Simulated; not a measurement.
## Structure relaxation of In₃Co

Theory: DFT PBE, scalar-relativistic, plane waves, PAW. Cutoff 420 eV, Γ-centred k mesh, Gaussian smearing, no spin polarisation in the final step.

The start puts In₃Co on the A15 structure type (Pm-3n, No. 223), with Co in place of Si, In in place of Cr, at a guessed volume.

```
In Co
1.0
     5.59122    0.00000    0.00000
     0.00000    5.59122    0.00000
     0.00000    0.00000    5.59122
In Co
6 2
Cartesian
  0.0000 2.7956 1.3978
  0.0000 2.7956 4.1934
  1.3978 0.0000 2.7956
  4.1934 0.0000 2.7956
  2.7956 4.1934 0.0000
  2.7956 1.3978 0.0000
  0.0000 0.0000 0.0000
  2.7956 2.7956 2.7956
```

Cell and atoms relax at zero pressure; the relaxation can't lower the symmetry of the start. After a coarse first stage the cell is made exact in the group found at 0.06 Å.

Energies over the elements count from the elements' standard structures at the same level, with no empirical corrections.

**Question.** Describe the relaxed structure.

**Answer.** It keeps Pm-3n (No. 223). The result has the A15 structure. Conventional cell: a = 5.443 Å. In has 2 In at 2.72 Å, 4 Co at 3.04 Å and 8 In at 3.33 Å; around Co lie 12 In at 3.04 Å.

```cif
data_structure
_symmetry_space_group_name_H-M 'Pm-3n'
_symmetry_Int_Tables_number 223
_cell_length_a 5.4435
_cell_length_b 5.4435
_cell_length_c 5.4435
_cell_angle_alpha 90.000
_cell_angle_beta 90.000
_cell_angle_gamma 90.000
_cell_volume 161.30
loop_
_atom_site_label
_atom_site_type_symbol
_atom_site_symmetry_multiplicity
_atom_site_Wyckoff_symbol
_atom_site_fract_x
_atom_site_fract_y
_atom_site_fract_z
_atom_site_occupancy
In1 In 6 c 0.00000 0.50000 0.25000 1
Co1 Co 2 a 0.00000 0.00000 0.00000 1
```

**Question.** What are its volume, energy, density and gap?

**Answer.** The volume per atom is 20.16 Å³ and the density is 8.31 g/cm³. The energy over the elements is 0.32 eV/atom. The gap on the 8×8×8 mesh is 0 eV (a metal).

The final run used a 8×8×8 mesh on its 8-atom cell and 0.10 eV smearing. For metals, differences of a few meV/atom aren't resolved. A structure relaxed within its symmetry needn't be a true minimum.

Cost: 3 runs of about 4.6 core-minutes in all, on Arm Neoverse V2 (shared hosts).